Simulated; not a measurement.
# From formation energies to a reaction energy: Zr2TiC3

Level of theory: DFT PBE, scalar-relativistic, plane waves, PAW. All cells share a 420 eV cutoff and Γ-centred k meshes spaced at most about 0.3 Å⁻¹ (about 0.25 or finer for metals, 2π included). No spin polarisation.

The zero of energy is the elements' standard structures at the same level; no fitted shifts are applied.

These are static total energies at zero pressure. The reference form of C is held partly by dispersion forces, which this level lacks.

A trial structure of Zr2TiC3 (reached from: Zr and Ti ordered on rock salt sites; relaxed: space group I4/mmm (No. 139), a = 3.262 Å, c = 13.752 Å) has a formation energy of -0.779 eV/atom. At its composition the lowest mixture among the elements and 10 reference phases computed alike (others may be missing) consists of these:

```tsv
phase	source	ΔE_f (eV/atom)
TiC (Fm-3m)	textbook type	-0.831
ZrC (Fm-3m)	textbook type	-0.858
```

Task: Write the balanced decomposition and find its energy per atom, per formula unit and per mole of formula units.

Result: Balancing Zr, Ti and C gives Zr2TiC3 → TiC + 2 ZrC. The left side holds 6 atoms, and the products take 2/6 (TiC) and 4/6 (ZrC) of them. The mixture therefore lies at 2/6 × (-0.831) + 4/6 × (-0.858) = -0.849 eV/atom. The reaction energy is -0.849 − (-0.779) = -0.070 eV/atom. Times 6 atoms that is -0.420 eV per Zr2TiC3, and times 96.485 it is -41 kJ per mole of Zr2TiC3. Decomposition is downhill, so the trial structure is unstable against this mixture.
